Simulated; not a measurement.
All numbers below come from DFT PBE, scalar-relativistic, plane waves, PAW. All cells share a 420 eV cutoff and Γ-centred k meshes spaced about 0.3 Å⁻¹ or finer (0.25 for metals, 2π included). No spin polarisation.

Temperature and zero-point effects are left out.

Compare these two cells of Zr₂BW₅, each relaxed at this level.

1. Space group I4/mcm (No. 140), tetragonal, a = 10.354 Å, c = 5.099 Å. Zr is surrounded by 6 W at 2.78–2.86 Å, 4 W at 3.20 Å and 2 Zr at 3.42 Å; B is surrounded by 8 W at 2.33 Å and 2 B at 2.55 Å; W on a site of symmetry m has 2 B at 2.33 Å, 4 W at 2.76–2.84 Å, 2 Zr at 2.78–2.86 Å, 2 W at 3.09 Å and 2 Zr at 3.20 Å; around W on a site of symmetry -42m lie 2 W at 2.55 Å and 4 Zr at 2.82 Å.

2. Space group P-3m1 (No. 164), trigonal, a = 3.148 Å, c = 15.728 Å. Around Zr lie 3 B at 2.35 Å, 3 W at 2.99 Å, 6 Zr at 3.15 Å and 3 Zr at 3.49 Å; B has 6 Zr at 2.35 Å; W on a site of symmetry 3m has 6 W at 2.66–2.75 Å and 6 W at 3.15 Å; W on a site of symmetry -3m is surrounded by 6 W at 2.75 Å and 6 W at 3.15 Å; W on a second site of symmetry 3m has 3 W at 2.66 Å, 3 Zr at 2.99 Å and 6 W at 3.15 Å.

Task: Which is lower in energy, and by how much?

Result: Cell 2 is lower, by 32 meV/atom. Cell 1 has space group I4/mcm (No. 140), 17.1 Å³/atom and no gap on its mesh; cell 2 has space group P-3m1 (No. 164), 16.9 Å³/atom and no gap. Counting W or Zr atoms around B (for each partner element, those within 1.25 times its shortest distance or 1.15 times the sum of covalent radii, where it is the nearest in units of that sum or under 1.3), cell 1 has B 8 and cell 2 has B 6. Even the lower one lies +0.39 eV/atom against the reference forms of the elements (uncorrected), so neither is stable at this level. Both come from trial cells of a structure search, whose lowest cell (I4/mmm, 16.6 Å³/atom) lies 0.42 eV/atom below the lower of the two.

These runs have no spin–orbit coupling, which can matter for W. Trial moments fell under 0.15 μB along the way in I4/mcm and P-3m1; another start might hold them. Cells relaxed within their symmetry can be saddle points. Some structure types and database cells were kept out of the candidates from the start, so a known form may be missing.

Wall time of the runs with 8 to 16 atoms in the input, where recorded: PBE single point (2 runs), 6.1 to 44 s each; PBE cell relaxation (3 runs), 54 s to 6.2 min each. They ran on one thread of AMD EPYC 9R45 (Zen 5). Launch command: `dft run input.yaml --threads 1 --pin off --max-ram 2560MiB --backend cpu --events-out ev --progress --plain --runs-dir out`. This isn't a like-for-like benchmark. The hosts were shared, and the program was a development build.
